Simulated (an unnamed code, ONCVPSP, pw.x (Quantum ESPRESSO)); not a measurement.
## Equation-of-state test of one ONCV potential (silicon)

silicon, optimised norm-conserving Vanderbilt (ONCV), made with ONCVPSP 4.0.1.1 (patched build) (PBE, scalar-relativistic). Core [Ne], reference 3s2 3p2. Waves: 3s: rc 1.80 bohr, ncon 5, nbas 8, qcut 3 1/bohr, 2 projectors, debl 3.8 Ha; 3p: rc 2.00 bohr, ncon 3, nbas 7, qcut 3.3 1/bohr, 2 projectors, debl 3.5 Ha; d scattering state at 0.16 Ha: rc 1.55 bohr, ncon 4, nbas 8, qcut 5.3 1/bohr, 2 projectors, debl 0.4 Ha. Local part: polynomial inside 1.40 bohr (lpopt 5, dvloc0 3 Ha). Core correction: none.

Crystal test: bcc Si in pw.x 7.5, no spin, 15³ k-points, Fermi–Dirac smearing 0.01 Ry, cutoffs 100/400 Ry. The reference is all-electron LAPW (unnamed code) with the same functional, mesh and smearing; V0 and B0 come from Birch–Murnaghan fits to the pressures at five volumes. Errors are pseudo minus all-electron; Δ is the rms difference of the E(V) curves that follow from these fits, minima aligned, over ±6 % about the mean V0. Mesh and smearing are coarse, so the numbers serve the comparison and aren't converged zero-temperature values; the lattice is a test structure that the element need not adopt.

All-electron: a0 = 3.083 Å (V0 = 14.65 Å³/atom), B0 = 93.0 GPa.

Q: How far does the potential miss the all-electron equation of state?

A: mean pressure error (GPa): +0.62; a0 (Å): 3.089; a0 error (%): +0.22; B0 error (%): -0.4; Δ (meV/atom): 1.9.

| V (Å³/atom) | P all-electron (GPa) | P pseudo (GPa) |
| --- | --- | --- |
| 13.863 | 5.77 | 6.51 |
| 14.228 | 2.88 | 3.56 |
| 14.593 | 0.35 | 0.97 |
| 14.958 | -1.86 | -1.30 |
| 15.323 | -3.80 | -3.28 |

Q: At the middle volume, how do free energy and pressure move when the wave cutoff is lowered (ecutrho kept at four times it)?

A:

```csv
cutoff (Ry),shift of F (meV/atom),shift of P (GPa)
45,+42.2,+0.01
60,+30.9,-0.59
80,+6.5,-0.35
```

Input at the middle volume:

```
&control
  calculation='scf', prefix='x', pseudo_dir='./', outdir='./tmp', tstress=.true., disk_io='none'
/
&system
  ibrav=0, nat=1, ntyp=1, ecutwfc=100, ecutrho=400, nbnd=9,
  occupations='smearing', smearing='fd', degauss=0.01
/
&electrons
  conv_thr=1e-09, mixing_beta=0.4, electron_maxstep=70
/
ATOMIC_SPECIES
Si 1.0 Si.UPF
CELL_PARAMETERS angstrom
  -1.53943562 1.53943562 1.53943562
  1.53943562 -1.53943562 1.53943562
  1.53943562 1.53943562 -1.53943562
ATOMIC_POSITIONS crystal
Si 0.0000 0.0000 0.0000
K_POINTS automatic
15 15 15 0 0 0
```

```bash
pw.x < Si.scf.in > Si.scf.out
```

Lines of the output:

```
Message from routine setup:
     using ibrav=0 with symmetry is DISCOURAGED, use correct ibrav instead
     lattice parameter (alat)  =       5.0387  a.u.
     unit-cell volume          =      98.4784 (a.u.)^3
     number of electrons       =         4.00
     number of Kohn-Sham states=            9
     kinetic-energy cutoff     =     100.0000  Ry
     charge density cutoff     =     400.0000  Ry
     scf convergence threshold =      1.0E-09
     Exchange-correlation= PBE
     number of k points=   120  Fermi-Dirac smearing, width (Ry)=  0.0100
     iteration #  1     ecut=   100.00 Ry     beta= 0.40
     total energy              =      -7.84387862 Ry
     estimated scf accuracy    <       0.00334030 Ry
     iteration #  2     ecut=   100.00 Ry     beta= 0.40
     total energy              =      -7.84372588 Ry
     estimated scf accuracy    <       0.00105802 Ry
     iteration #  3     ecut=   100.00 Ry     beta= 0.40
     total energy              =      -7.84376450 Ry
     estimated scf accuracy    <       0.00000390 Ry
     iteration #  4     ecut=   100.00 Ry     beta= 0.40
     total energy              =      -7.84376510 Ry
     estimated scf accuracy    <       0.00000012 Ry
     iteration #  5     ecut=   100.00 Ry     beta= 0.40
     the Fermi energy is    10.4839 ev
!    total energy              =      -7.84376512 Ry
     estimated scf accuracy    <          2.0E-10 Ry
     smearing contrib. (-TS)   =      -0.00186106 Ry
     The total energy is F=E-TS. E is the sum of the following terms:
     one-electron contribution =       4.57273008 Ry
     hartree contribution      =       0.02919793 Ry
     xc contribution           =      -2.43601163 Ry
     ewald contribution        =     -10.00782043 Ry
     convergence has been achieved in   5 iterations
          total   stress  (Ry/bohr**3)                   (kbar)     P=        9.68
     Message from routine punch:
     Nothing written, as per user request (disk_io='none')
```

The run at the middle volume (120 k-points, 5 iterations) took about 35 s on one core of a shared host (Neoverse-N1, 64 threads, 124 GiB, load 57).
